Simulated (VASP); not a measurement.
# ZnH2 (Fd-3m) in VASP: further runs

Runs on ZnH2. Level: PBE. Tasks: single point, relaxation of cell and atoms.

Everything below comes from runs of VASP 6.6.1. Logs are shortened: lines on timing, memory, paths and dates and some standing lists are left out, and cuts for length are marked.

**1. The cell of the first run**

It takes space group Fd-3m (No. 227, cubic). The conventional cell has a = 5.645 Å, b = 5.645 Å, c = 5.645 Å, α = 90.00°, β = 90.00°, γ = 90.00°. Zn (site symmetry -43m) has 12 H at 2.34 Å and 4 Zn at 2.44 Å as nearest neighbours. H (site symmetry -3m) has 6 H at 2.00 Å as nearest neighbours.

The cell was built by a generator and needn't be a form met in nature.

**2. Single point, PBE (species swapped into the TaCo2 type (Fd-3m, No. 227))**

Input file INCAR:

```
SYSTEM = ZnH2
ALGO = Normal
EDIFF = 1E-6
ENCUT = 520
GGA = PE
ISIF = 2
ISMEAR = 0
LASPH = .TRUE.
LCHARG = .FALSE.
LREAL = .FALSE.
LWAVE = .FALSE.
NBANDS = 23
NELM = 80
PREC = Accurate
SIGMA = 0.1
```

Input file KPOINTS:

```
k-points
0
G
  12 12 12
  0 0 0
```

Input file POSCAR:

```
ZnH2
1.0
    0.0000000000      2.8225360936      2.8225360936
    2.8225360936      0.0000000000      2.8225360936
    2.8225360936      2.8225360936      0.0000000000
Zn H
2 4
Direct
    0.5000000000      0.5000000000      0.5000000000
    0.7500000000      0.7500000000      0.7500000000
    0.1250000000      0.1250000000      0.1250000000
    0.6250000000      0.1250000000      0.1250000000
    0.1250000000      0.1250000000      0.6250000000
    0.1250000000      0.6250000000      0.1250000000
```

Potentials or basis: VASP PAW PBE potentials, release 64 (Zn, H).

Run with:

```
$ cat potpaw_PBE.64/Zn/POTCAR potpaw_PBE.64/H/POTCAR > POTCAR
$ mpirun -np 1 vasp_std > vasp.out
```

OUTCAR:

```text
SYSTEM = ZnH2
   EDIFF = 1E-6
   ENCUT = 520
   GGA = PE
   ISIF = 2
   ISMEAR = 0
   LASPH = .TRUE.
   LREAL = .FALSE.
   NELM = 80
   PREC = Accurate

 ion  position               nearest neighbor table
   1  0.500  0.500  0.500-   2 2.44   2 2.44   2 2.44   2 2.44
   2  0.750  0.750  0.750-   1 2.44   1 2.44   1 2.44   1 2.44
   3  0.125  0.125  0.125-
   4  0.625  0.125  0.125-
   5  0.125  0.125  0.625-
   6  0.125  0.625  0.125-

  LATTYP: Found a face centered cubic cell.
 ALAT       =     5.6450721872

  Lattice vectors:

 A1 = (   0.0000000000,   2.8225360936,   2.8225360936)
 A2 = (   2.8225360936,   0.0000000000,   2.8225360936)
 A3 = (   2.8225360936,   2.8225360936,   0.0000000000)

Analysis of symmetry for initial positions (statically):
=====================================================================
 Subroutine PRICEL returns:
 Original cell was already a primitive cell.

 Routine SETGRP: Setting up the symmetry group for a
 face centered cubic supercell.

 Subroutine GETGRP returns: Found 48 space group operations
 (whereof 24 operations were pure point group operations)
 out of a pool of 48 trial point group operations.

The static configuration has the point symmetry T_d .
 The point group associated with its full space group is O_h .

Analysis of symmetry for dynamics (positions and initial velocities):
=====================================================================
 Subroutine PRICEL returns:
 Original cell was already a primitive cell.

 Routine SETGRP: Setting up the symmetry group for a
 face centered cubic supercell.

 Subroutine GETGRP returns: Found 48 space group operations
 (whereof 24 operations were pure point group operations)
 out of a pool of 48 trial point group operations.

The dynamic configuration has the point symmetry T_d .
 The point group associated with its full space group is O_h .

 Subroutine INISYM returns: Found 48 space group operations
 (whereof 24 operations are pure point group operations),
 and found     1 'primitive' translations

----------------------------------------------------------------------------------------

                                     Primitive cell
[... 98 lines left out ...]
   NELM   =     80;   NELMIN=  2; NELMDL= -5     # of ELM steps
   EDIFF  = 0.1E-05   stopping-criterion for ELM
   LREAL  =      F    real-space projection
   EDIFFG = 0.1E-04   stopping-criterion for IOM
   NSW    =      0    number of steps for IOM
   IBRION =     -1    ionic relax: 0-MD 1-quasi-New 2-CG
   NFREE  =      0    steps in history (QN), initial steepest desc. (CG)
   ISIF   =      2    stress and relaxation
   ISYM   =      2    0-nonsym 1-usesym 2-fastsym
   POTIM  = 0.5000    time-step for ionic-motion
   TEBEG  =    0.0;   TEEND  =   0.0 temperature during run
   PSTRESS=    0.0 pullay stress
   NELECT =      28.0000    total number of electrons
   NUPDOWN=      -1.0000    fix difference up-down
   EMIN   =  10.00;   EMAX   =-10.00  energy-range for DOS
   EFERMI =   0.00;   METHOD = LEGACY
   ISMEAR =     0;   SIGMA  =   0.10  broadening in eV -4-tet -1-fermi 0-gaus
   EFERMI_NEDOS =   21; number of points for ismear=-14 and -15
   IALGO  =     38    algorithm
   IMIX   =      4    mixing-type and parameters
     AMIX     =   0.40;   BMIX     =  1.00
     AMIX_MAG =   1.60;   BMIX_MAG =  1.00
  volume/ion in A,a.u.               =       7.50        50.58
  Fermi-wavevector in a.u.,A,eV,Ry     =   1.397906  2.641660 26.587709  1.954142
  Thomas-Fermi vector in A             =   2.521116
   LORBIT       =      0    0 simple, 1 ext, 2 COOP (PROOUT), +10 PAW based schemes
   GGA     = PE    functional components
   LHFCALC =     F    Hartree Fock is set to
   AEXX    =    0.0000 exact exchange contribution
   IVDW    =     0    specifies the selected vdW correction
   LEPSILON=     F    determine dielectric tensor
   LRPA    =     F    only Hartree local field effects (RPA)
 non-spin polarized calculation
 Gauss-broadening in eV      SIGMA  =   0.10
  energy-cutoff  :      520.00
  volume of cell :       44.97
 maximum number of plane-waves:      1243
 NGX is ok and might be reduce to    30
   NGX = 15   NGY = 15   NGZ = 15

 number of electron      28.0000005 magnetization

 Free energy of the ion-electron system (eV)
  ---------------------------------------------------
  ext. energy  EPLUGINS =         0.00000000
  ---------------------------------------------------
  free energy    TOTEN  =       -10.21610519 eV

  energy without entropy =      -10.20813940  energy(sigma->0) =      -10.21212230

 E-fermi :   2.4535     XC(G=0): -11.1452

 val. band max:        2.4422453305   @ k =   0.0833   0.0833   0.0000
 cond. band min:       2.4570183724   @ k =  -0.4167   0.5000   0.0833
 fundamental gap:      0.0147730419
 Fermi energy:         2.4534988726

 k-point     1 :       0.0000    0.0000    0.0000
  band No.  band energies     occupation
      1      -9.2306      2.00000
      2      -5.7271      2.00000
      3      -5.7271      2.00000
      4      -5.7271      2.00000
      5      -5.6561      2.00000
      6      -5.6561      2.00000
[... 613 lines left out ...]
     22      16.0654      0.00000
     23      17.8252      0.00000

 [... further k-points ...]

------------------------ aborting loop because EDIFF is reached ----------------------------------------

  FORCE on cell =-STRESS in cart. coord.  units (eV):
  Direction    XX          YY          ZZ          XY          YZ          ZX
  --------------------------------------------------------------------------------------
  -------------------------------------------------------------------------------------
  Total        0.0498404      0.0498404      0.0498404      0.0000000      0.0000000      0.0000000
  in kB        1.7755947      1.7755947      1.7755947      0.0000000      0.0000000      0.0000000
  external PRESSURE =       1.7755947 kB  Pullay stress =       0.0000000 kB

 VOLUME and BASIS-vectors are now :
 -----------------------------------------------------------------------------
  energy-cutoff  :      520.00
  volume of cell :       44.97
      direct lattice vectors                 reciprocal lattice vectors
     0.000000000  2.822536094  2.822536094    -0.177145653  0.177145653  0.177145653
     2.822536094  0.000000000  2.822536094     0.177145653 -0.177145653  0.177145653
     2.822536094  2.822536094  0.000000000     0.177145653  0.177145653 -0.177145653

 POSITION                                       TOTAL-FORCE (eV/Angst)
 -----------------------------------------------------------------------------------
      2.82254      2.82254      2.82254         0.000000      0.000000      0.000000
      4.23380      4.23380      4.23380        -0.000000      0.000000     -0.000000
      0.70563      0.70563      0.70563        -0.000000     -0.000000     -0.000000
      0.70563      2.11690      2.11690        -0.000000     -0.000000     -0.000000
      2.11690      2.11690      0.70563        -0.000000     -0.000000     -0.000000
      2.11690      0.70563      2.11690        -0.000000     -0.000000     -0.000000
 -----------------------------------------------------------------------------------
    total drift:                                0.000000     -0.000000      0.000000

  FREE ENERGIE OF THE ION-ELECTRON SYSTEM (eV)
  ---------------------------------------------------
  free  energy   TOTEN  =       -10.2161051902 eV

  energy  without entropy=      -10.2081394001  energy(sigma->0) =      -10.21212230
```

Run time: 31 s. Hardware: 1 thread of Intel Xeon Platinum 8559C (Emerald Rapids), shared host; peak memory 0.2 GiB.

What came out:

```
Free energy            : -10.2161 eV
Pressure               : 0.2 GPa
Band gap on the k mesh : none (metal or under the smearing width)
```

Levels at points of the mesh, in eV from the Fermi level:
```tsv
k point	band 12	band 13	band 14	band 15	band 16	band 17
(0.00, 0.00, 0.00)	0.30	0.30	0.30	1.75	4.85	4.85
(0.50, 0.00, 0.00)	-6.31	0.09	0.09	0.85	2.19	2.19
(0.50, 0.50, 0.00)	-6.16	-2.88	-2.88	-0.82	-0.82	6.90
```

**3. Relaxation of cell and atoms, PBE (species swapped into the TaCo2 type (Fd-3m, No. 227))**

Input file INCAR:

```
PREC = Accurate
ENCUT = 600
EDIFF = 1E-6
ISMEAR = 0
SIGMA = 0.1
LREAL = F
LASPH = T
NELM = 60
ALGO = Fast
ISIF = 3
LWAVE = F
LCHARG = F
GGA = PE
IBRION = 2
NSW = 100
EDIFFG = -0.01
```

Input file KPOINTS:

```
Automatic mesh
0
Gamma
  12 12 12
```

Edit POSCAR of step 2 so:

```diff
@@ -2,5 +2,5 @@
 1.0
-    0.0000000000      2.8225360936      2.8225360936
-    2.8225360936      0.0000000000      2.8225360936
-    2.8225360936      2.8225360936      0.0000000000
+    0.0000000000      2.8261453826      2.8261453826
+    2.8261453826      0.0000000000      2.8261453826
+    2.8261453826      2.8261453826      0.0000000000
 Zn H
```

Potentials or basis: VASP PAW PBE potentials, release 64 (Zn, H).

Run with:

```
$ cat potpaw_PBE.64/Zn/POTCAR potpaw_PBE.64/H/POTCAR > POTCAR
$ mpirun -np 1 vasp_std > vasp.out
```

Wall time 24 s (1 thread of Intel Xeon Platinum 8559C (Emerald Rapids), shared host); peak memory 0.21 GiB.

Results (log left out):

```yaml
Free_energy: -10.2164 eV
Pressure_after_relaxing: -0.1 GPa
Band_gap_on_the_k_mesh: none (metal or under the smearing width)
```

Final structure:
```
Zn H
1.0
     0.00000    2.82615    2.82615
     2.82615    0.00000    2.82615
     2.82615    2.82615    0.00000
Zn H
2 4
Direct
  0.50000 0.50000 0.50000
  0.75000 0.75000 0.75000
  0.12500 0.12500 0.12500
  0.62500 0.12500 0.12500
  0.12500 0.12500 0.62500
  0.12500 0.62500 0.12500
```

Levels at points of the mesh, in eV from the Fermi level:
```csv
k point,band 12,band 13,band 14,band 15,band 16,band 17
"(0.00, 0.00, 0.00)",0.30,0.30,0.30,1.74,4.84,4.85
"(0.50, 0.00, 0.00)",-6.30,0.10,0.10,0.85,2.19,2.19
"(0.50, 0.50, 0.00)",-6.15,-2.86,-2.86,-0.82,-0.82,6.88
```

Caveat: the relaxation stopped at its first step, so nothing moved.

**4. Single point, PBE (cell x2)**

Input file INCAR:

```
SYSTEM = ZnH2
PREC = Accurate ; ENCUT = 520
EDIFF = 1E-6 ; ISMEAR = 0
SIGMA = 0.2 ; LREAL = .FALSE.
LASPH = .TRUE. ; NELM = 60
ALGO = Fast ; ISIF = 2
LWAVE = .FALSE. ; LCHARG = .FALSE.
GGA = PE ; NBANDS = 40
```

Input file KPOINTS:

```
Automatic mesh
0
G
  6 6 6
  0 0 0
```

Input file POSCAR:

```
ZnH2
1.0
    0.0000000000      2.8225360936      2.8225360936
    2.8225360936      2.8225360936      0.0000000000
   -2.8225360936      5.6450721871     -2.8225360936
Zn H
4 8
Direct
    0.7500000000      0.7500000000      0.7500000000
    0.2500000000      0.2500000000      0.2500000000
    0.1250000000      0.1250000000      0.6250000000
    0.6250000000      0.6250000000      0.1250000000
    0.1875000000      0.1875000000      0.9375000000
    0.6875000000      0.6875000000      0.4375000000
    0.6875000000      0.1875000000      0.9375000000
    0.1875000000      0.6875000000      0.4375000000
    0.1875000000      0.6875000000      0.9375000000
    0.6875000000      0.1875000000      0.4375000000
    0.4375000000      0.4375000000      0.6875000000
    0.9375000000      0.9375000000      0.1875000000
```

Potentials or basis: VASP PAW PBE potentials, release 64 (Zn, H).

Run with:

```
$ cat potpaw_PBE.64/Zn/POTCAR potpaw_PBE.64/H/POTCAR > POTCAR
$ mpirun -np 1 vasp_std > vasp.out
```

OUTCAR:

```text
SYSTEM = ZnH2
   PREC = Accurate
   ENCUT = 520
   EDIFF = 1E-6
   ISMEAR = 0
   LREAL = .FALSE.
   LASPH = .TRUE.
   NELM = 60
   ISIF = 2
   GGA = PE

 ion  position               nearest neighbor table
   1  0.750  0.750  0.750-   4 2.44   3 2.44   3 2.44   3 2.44
   2  0.250  0.250  0.250-   3 2.44   4 2.44   4 2.44   4 2.44
   3  0.125  0.125  0.625-   2 2.44   1 2.44   1 2.44   1 2.44
   4  0.625  0.625  0.125-   1 2.44   2 2.44   2 2.44   2 2.44
   5  0.188  0.188  0.938-
   6  0.688  0.688  0.438-
   7  0.688  0.188  0.938-
   8  0.188  0.688  0.438-
   9  0.188  0.688  0.938-
  10  0.688  0.188  0.438-
  11  0.438  0.438  0.688-
  12  0.938  0.938  0.188-

  LATTYP: Found a trigonal (rhomboedric) cell.
 ALAT       =     6.9137732099
 COS(alpha) =     0.8333333333

  Lattice vectors:

 A1 = (  -2.8225360936,   2.8225360935,  -5.6450721872)
 A2 = (  -5.6450721872,   2.8225360935,  -2.8225360936)
 A3 = (  -2.8225360936,   5.6450721871,  -2.8225360936)

[... 218 lines left out ...]
      3      -6.2040      2.00000
      4      -5.7141      2.00000
      5      -5.7141      2.00000
      6      -5.7134      2.00000
[... 1021 lines left out ...]
     39      12.7523      0.00000
     40      13.9714      0.00000

 [... further k-points ...]

------------------------ aborting loop because EDIFF is reached ----------------------------------------

  FORCE on cell =-STRESS in cart. coord.  units (eV):
  Direction    XX          YY          ZZ          XY          YZ          ZX
  --------------------------------------------------------------------------------------
  -------------------------------------------------------------------------------------
  Total        0.1618604      0.1618604      0.1618604      0.4324794      0.4324794     -0.4324794
  in kB        2.8831864      2.8831864      2.8831864      7.7036673      7.7036673     -7.7036673
  external PRESSURE =       2.8831864 kB  Pullay stress =       0.0000000 kB

 VOLUME and BASIS-vectors are now :
 -----------------------------------------------------------------------------
  energy-cutoff  :      520.00
  volume of cell :       89.95
      direct lattice vectors                 reciprocal lattice vectors
     0.000000000  2.822536094  2.822536094    -0.088572827  0.088572827  0.265718480
     2.822536094  2.822536094  0.000000000     0.265718480  0.088572827 -0.088572827
    -2.822536094  5.645072187 -2.822536094    -0.088572827  0.088572827 -0.088572827

 POSITION                                       TOTAL-FORCE (eV/Angst)
 -----------------------------------------------------------------------------------
      0.00000      8.46761      0.00000         0.002333     -0.002333      0.002333
      0.00000      2.82254      0.00000         0.002333     -0.002333      0.002333
     -1.41127      4.23380     -1.41127        -0.002333      0.002333     -0.002333
      1.41127      4.23380      1.41127        -0.002333      0.002333     -0.002333
     -2.11690      6.35071     -2.11690         0.000000      0.000000      0.000000
      0.70563      6.35071      0.70563         0.000000      0.000000      0.000000
     -2.11690      7.76197     -0.70563         0.000000     -0.000000      0.000000
      0.70563      4.93944     -0.70563         0.000000     -0.000000      0.000000
     -0.70563      7.76197     -2.11690         0.000000     -0.000000      0.000000
     -0.70563      4.93944      0.70563         0.000000     -0.000000      0.000000
     -0.70563      6.35071     -0.70563         0.000000      0.000000      0.000000
      2.11690      6.35071      2.11690         0.000000      0.000000      0.000000
 -----------------------------------------------------------------------------------
    total drift:                               -0.000020     -0.000009     -0.000020

  FREE ENERGIE OF THE ION-ELECTRON SYSTEM (eV)
  ---------------------------------------------------
  free  energy   TOTEN  =       -20.4656191263 eV

  energy  without entropy=      -20.4152229412  energy(sigma->0) =      -20.44042103
```

OSZICAR:

```text
N       E                     dE             d eps       ncg     rms          rms(c)
DAV:   1     0.367275265688E+03    0.36728E+03   -0.25953E+04  2568   0.197E+03
DAV:   2     0.116217080016E+02   -0.35565E+03   -0.34145E+03  2560   0.404E+02
DAV:   3    -0.216052926431E+02   -0.33227E+02   -0.32552E+02  2984   0.122E+02
DAV:   4    -0.223263010892E+02   -0.72101E+00   -0.71947E+00  2752   0.182E+01
DAV:   5    -0.223281650243E+02   -0.18639E-02   -0.18638E-02  2904   0.881E-01    0.886E+00
RMM:   6    -0.205924525206E+02    0.17357E+01   -0.50083E+00  2811   0.168E+01    0.754E+00
RMM:   7    -0.204819600412E+02    0.11049E+00   -0.49282E-01  2918   0.669E+00    0.330E+00
RMM:   8    -0.204675396659E+02    0.14420E-01   -0.47703E-02  2956   0.112E+00    0.111E+00
RMM:   9    -0.204657396266E+02    0.18000E-02   -0.48495E-03  2898   0.542E-01    0.278E-01
RMM:  10    -0.204656224669E+02    0.11716E-03   -0.45817E-04  2961   0.162E-01    0.795E-02
RMM:  11    -0.204656319211E+02   -0.94542E-05   -0.79252E-05  2953   0.725E-02    0.548E-02
RMM:  12    -0.204656186906E+02    0.13231E-04   -0.55946E-05  2998   0.607E-02    0.267E-03
RMM:  13    -0.204656191263E+02   -0.43567E-06   -0.30211E-06  2219   0.152E-02
   1 F= -.20465619E+02 E0= -.20440421E+02  d E =-.503962E-01
```

stdout:

```text
POSCAR found type information on POSCAR ZnH
 POSCAR found :  2 types and      12 ions
 scaLAPACK will be used
 LDA part: xc-table for (Slater+PW92), standard interpolation
 POSCAR, INCAR and KPOINTS ok, starting setup
 FFT: planning ... GRIDC
 FFT: planning ... GRID_SOFT
 FFT: planning ... GRID
 WAVECAR not read
 entering main loop
```

Run time: 62 s. Hardware: 1 thread of Intel Xeon Platinum 8559C (Emerald Rapids), shared host; peak memory 0.25 GiB.

The run converged, but a check on its numbers failed (symmetry, net force, bounds or a known fault of this set-up), so they aren't taken as properties of the crystal.

Caveat: the result breaks the symmetry of the cell; the run breaks the cell's symmetry a little.
